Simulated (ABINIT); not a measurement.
# CoP in ABINIT: the effect of Hubbard term

Crystal: CoP.

```
Co P
1.0
     2.73911    0.00000    0.00000
     0.00000    2.73911    0.00000
     0.00000    0.00000    2.96042
Co P
1 1
Direct
  0.00000 0.00000 0.00000
  0.50000 0.50000 0.50000
```

The cell was built by a generator and needn't be a form met in nature.

Alike in all runs:

* Program: ABINIT 10.8.3 (patched build)
* Task: projected density of states
* Functional: LDA
* Potentials or basis: JTH PAW PBE v2.0
* Cutoff: 707 eV
* k mesh: 6 × 6 × 5
* Occupations: fermi-dirac, width 0.05 eV
* Spin: collinear spin, ferromagnetic start
* Starting moments: [2.0, 0.0] μB
* Double counting (usepawu): 1
* k mesh for the DOS: 8 × 8 × 7
* Fine-grid cutoff: 1306.15 eV

```tsv
Hubbard term	pressure (GPa)	moment (μB)
Co d U = 0 eV	-10.0	0.48
Co d U = 2 eV	-9.1	0.76
Co d U = 4 eV	?	?
```

Task: What does the run with Hubbard term Co d U = 4 eV give?

Result: Pressure -7.7 GPa; moment 0.91 μB.

Caveats: all runs use coarse meshes; the PAW data sets were made with another functional, which shifts forces and pressure a little; a cell with one magnetic atom can't hold antiferromagnetic order, which such compounds often take; the U is typed as a test and isn't derived for this compound.

Time and hardware: 3 timed runs behind this (inputs of 2 atoms) needed 1.8 to 1.9 min of wall time each, on one thread of Intel Xeon 6975P-C (Granite Rapids). Launch command: `abinit run.abi > log 2>&1`. The hosts were shared, so the times are rough.
